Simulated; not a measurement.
**TiSi: computed DOS**

```
Ti Si
1.0
     0.00000    2.89542    2.89542
     2.89542    0.00000    2.89542
     2.89542    2.89542    0.00000
Ti Si
1 1
Direct
  0.00000 0.00000 0.00000
  0.25000 0.25000 0.25000
```

The conventional cell has a = 5.791 Å, b = 5.791 Å, c = 5.791 Å, α = 90.00°, β = 90.00°, γ = 90.00°. Ti (atom 1) has 4 Si at 2.51 Å as nearest neighbours. Around Si (atom 2) lie 4 Ti at 2.51 Å.

The cell was built from the zincblende type and relaxed in the same program, and has space group F-43m; it needn't be a known or the stable phase.

The calculation used DFT, PBE, all-electron LAPW, scalar-relativistic.

Numerical set-up: a Γ-centred 12×12×12 k mesh, Fermi–Dirac smearing of 0.05 eV, basis error target 1 meV/atom, no spin polarisation.

States per eV and cell, averaged over 0.4 eV, from -7.7 to 0.9 eV, with energies (bin centres) from the valence-band top; empty bins are left out. The partial columns, the largest 3 alone, are projections on Löwdin-orthogonalised atomic shells (those that the program's projection atoms carry: the occupied ones and, for some elements, an empty d or f shell; other empty shells have no column), summed over atoms of an element. Weights on diffuse s and p shells depend on that basis and aren't pure angular character.

| E (eV) | total | Ti 3d | Si 3p | Si 3s |
| --- | --- | --- | --- | --- |
| -7.6 | 0.21 | 0.00 | 0.01 | 0.11 |
| -7.2 | 0.45 | 0.01 | 0.02 | 0.25 |
| -6.8 | 0.75 | 0.04 | 0.04 | 0.47 |
| -6.4 | 1.55 | 0.15 | 0.05 | 1.10 |
| -6.0 | 2.03 | 0.26 | 0.03 | 1.61 |
| -2.4 | 0.82 | 0.16 | 0.55 | 0.02 |
| -2.0 | 3.30 | 0.83 | 2.08 | 0.08 |
| -1.6 | 0.66 | 0.28 | 0.31 | 0.03 |
| -1.2 | 1.59 | 0.56 | 0.86 | 0.01 |
| -0.8 | 4.14 | 2.25 | 1.77 | 0.01 |
| -0.4 | 3.57 | 1.83 | 1.67 | 0.00 |
| 0.0 | 0.93 | 0.28 | 0.60 | 0.00 |
| 0.4 | 1.50 | 1.26 | 0.09 | 0.02 |
| 0.8 | 2.65 | 2.41 | 0.12 | 0.01 |

(1) Where is the centre of the filled Ti 3d states between -14 eV and the top of the filled states?

Results:

(1) -1.31 eV from the valence-band top.

Timing: the run behind this (2 atoms in its input) took 31 s on one thread of Arm Neoverse V1, with a peak memory of 0.31 GiB. Launch command: `dft run input.yaml --threads 1 --pin off --max-ram 2048MiB --backend cpu --events-out ev --progress --plain --runs-dir out`. The host was shared with other jobs. The program was a development build.
